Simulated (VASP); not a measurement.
Input of a VASP 6.6.1 run:

File POSCAR:

```
MgSnO2
1.0
    3.9006110000     -3.7823000000      0.0000000000
    3.9006110000      3.7823000000      0.0000000000
   -3.3594880000      0.0000000000      4.4338140000
Mg Sn O
2 2 4
Direct
    0.5447560000      0.4552440000      0.2500000000
    0.4552440000      0.5447560000      0.7500000000
    0.8654460000      0.1345540000      0.7500000000
    0.1345540000      0.8654460000      0.2500000000
    0.2205120000      0.5287410000      0.9318340000
    0.4712590000      0.7794880000      0.5681660000
    0.5287410000      0.2205120000      0.4318340000
    0.7794880000      0.4712590000      0.0681660000
```

File INCAR.step1:

```
SYSTEM = MgSnO2
ALGO = Normal
EDIFF = 1E-5
ENCUT = 520
GGA = PE
ISIF = 2
ISMEAR = 0
KPAR = 8
LASPH = .True.
LCHARG = .False.
LREAL = .False.
LWAVE = .True.
NBANDS = 38
NELM = 40
PREC = Accurate
SIGMA = 0.02
```

The input INCAR.step2:

```
SYSTEM = MgSnO2
ALGO = Normal
EDIFF = 1E-5
ENCUT = 520
GGA = PE
HFSCREEN = 0.2
ISIF = 2
ISMEAR = 0
ISTART = 1
KPAR = 8
LASPH = .True.
LCHARG = .False.
LHFCALC = .True.
LREAL = .False.
LWAVE = .False.
NBANDS = 38
NELM = 40
PREC = Accurate
PRECFOCK = Fast
SIGMA = 0.02
```

KPOINTS

```
k-points
0
Gamma
  4 4 4
  0 0 0
```

Potentials or basis: VASP PAW PBE potentials, release 64 (Mg, Sn_d, O).

Command:

```bash
$ cat potpaw_PBE.64/Mg/POTCAR potpaw_PBE.64/Sn_d/POTCAR potpaw_PBE.64/O/POTCAR > POTCAR
$ cp INCAR.step1 INCAR
$ mpirun -np 8 vasp_std > vasp.out
$ cp INCAR.step2 INCAR
$ mpirun -np 8 vasp_std > vasp.out
```

Question: What does it give for the largest force?

Answer: 0.665 eV/Å.

Question: Predict the band gap on the k mesh.

Answer: 1.61 eV, indirect (least direct gap 1.90 eV).

Question: Estimate the pressure.

Answer: -3.3 GPa.

Forces on the atoms (eV/Å):
```
Mg   0.000  0.076  0.000
Mg   0.000 -0.076  0.000
Sn   0.000  0.665  0.000
Sn   0.000 -0.665  0.000
O   -0.027  0.147  0.278
O    0.027  0.147 -0.278
O   -0.027 -0.147  0.278
O    0.027 -0.147 -0.278
```

Caveat: the PAW data sets were made with another functional, which shifts forces and pressure a little; spin-orbit coupling is left out, which moves the levels of the heavy elements. A k mesh can miss the band edges.

The HSE06 single point behind this (8 atoms in its input) took 16 min of wall time on 8 MPI ranks of Intel Xeon Platinum 8488C (Sapphire Rapids). The host was shared, so the time is rough.
